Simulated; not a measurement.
**Equation of state of vanadium, diamond**

Theory: DFT, PBEsol, plane waves (420 eV) with PAW, scalar-relativistic. The PAW files were generated under PBE, with cores re-solved for the functional.

The cell is scaled uniformly from the relaxed one, with fractional coordinates and shape fixed. Energies are extrapolated to zero smearing, pressures are those at the given smearing. Magnetic state: spin not included.

```json
{"V (Å³/atom)": "15.448", "E − E₀ (meV/atom)": "62.7", "P (GPa)": "11.61"}
{"V (Å³/atom)": "16.150", "E − E₀ (meV/atom)": "23.9", "P (GPa)": "6.93"}
{"V (Å³/atom)": "16.852", "E − E₀ (meV/atom)": "4.4", "P (GPa)": "3.09"}
{"V (Å³/atom)": "17.554", "E − E₀ (meV/atom)": "0.4", "P (GPa)": "-0.05"}
{"V (Å³/atom)": "18.256", "E − E₀ (meV/atom)": "9.0", "P (GPa)": "-2.64"}
{"V (Å³/atom)": "18.958", "E − E₀ (meV/atom)": "28.2", "P (GPa)": "-4.79"}
{"V (Å³/atom)": "19.661", "E − E₀ (meV/atom)": "56.1", "P (GPa)": "-6.56"}
```

Problem. Fit a third-order Birch-Murnaghan equation.

Solution. V₀ = 17.40 Å³/atom, B₀ = 75 GPa, B₀′ = 3.9.

Run times: 7 timed runs behind this (PBEsol equation of state; inputs of 2 atoms) took 0.83 to 1.6 s of wall time each (median 1.1 s), on 2 threads of Arm Neoverse V2. The hosts were shared, and the program was a development build.
